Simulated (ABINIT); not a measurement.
Input of an ABINIT 10.8.3 (patched build) run:

File run.abi:

```
pp_dirpath "./"
pseudos "Al.GGA_PBE-JTH.xml, Cu.GGA_PBE-JTH.xml"

acell 3.1915508945 3.1915508945 3.1915508945 Angstrom
rprim
     0.0000000000     0.7071067812     0.7071067812
     0.7071067812     0.0000000000     0.7071067812
     0.7071067812     0.7071067812     0.0000000000
ntypat 2
znucl 13 29
natom 2
typat 1 2
xred
     0.7500000000     0.7500000000     0.7500000000
     0.0000000000     0.0000000000     0.0000000000
chkprim 0
chksymtnons 0
tolsym 1.0e-6

ecut 20.0
pawecutdg 40.0

kptopt 1
ngkpt 10 10 10
nshiftk 1
shiftk 0.0 0.0 0.0

ixc 11

nband 15
occopt 3
tsmear 0.05 eV

nstep 100
tolvrs 1.0e-9

iomode 3
prtwf 0
prtden 0
prteig 0
prtebands 0

ionmov 22
ntime 60
tolmxf 0.0001
optcell 2
dilatmx 1.15
ecutsm 0.5
chkdilatmx 0
```

Potentials or basis: JTH PAW PBE v2.0.

The run is started by

```sh
$ abinit run.abi > log 2>&1
```

Problem. What does it give for the band gap on the k mesh?

Solution. None (metal or under the smearing width).

Caveat: the atomic spheres overlap.

Time and hardware: the PBE cell relaxation behind this (2 atoms in its input) took 4.2 min (wall time) on one thread of Arm Neoverse V1. The host was shared with other jobs.
